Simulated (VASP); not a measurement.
Wanted: the native input for a VASP 6.6.1 run.

| Quantity | Value |
| --- | --- |
| Task | single point |
| Functional | r2SCAN |
| Potentials or basis | VASP PAW PBE potentials, release 64 (Mg, Se) |
| Cutoff | 520 eV |
| k mesh | 7 × 7 × 4 |
| Occupations | gaussian, width 0.03 eV |
| Spin | no spin polarisation |
| Further INCAR settings | ALGO = Normal; EDIFF = 1e-06 |

The structure of MgSe lies in POSCAR:

```
MgSe                                    
1.0
    4.2533273998      0.0000000000      0.0000000000
   -2.1266636949      3.6834895783      0.0000000000
    0.0000000000      0.0000000000      6.8678497098
  Mg              Se            
     2     2
Direct
     0.6666666699999979    0.3333333300000021    0.4983163372601032
     0.3333333300000021    0.6666666699999979    0.9983163372601032
     0.6666666699999979    0.3333333300000021    0.8768464927398976
     0.3333333300000021    0.6666666699999979    0.3768464927398976
```

The cell was built by a generator and needn't be a form met in nature.

One way to write it, as run:

INCAR

```
PREC = Accurate
ENCUT = 520
EDIFF = 1E-6
ISMEAR = 0
SIGMA = 0.03
LREAL = False
LASPH = True
NELM = 150
ALGO = Normal
ISIF = 2
LWAVE = False
LCHARG = False
METAGGA = R2SCAN
LMIXTAU = True
```

KPOINTS

```
Automatic mesh
0
Gamma
  7 7 4
```

Potentials or basis: VASP PAW PBE potentials, release 64 (Mg, Se).

Command:

```sh
$ cat potpaw_PBE.64/Mg/POTCAR potpaw_PBE.64/Se/POTCAR > POTCAR
$ mpirun -np 1 vasp_std > vasp.out
```

It gave:

The pressure is -1.3 GPa. The band gap on the k mesh is 3.23 eV, direct.

Caveat: the PAW data sets were made with another functional, which shifts forces and pressure a little.

Wall time 100 s on 1 thread of AMD EPYC 9R45 96-Core Processor (Zen 5), on a shared host, peak memory 0.22 GiB.
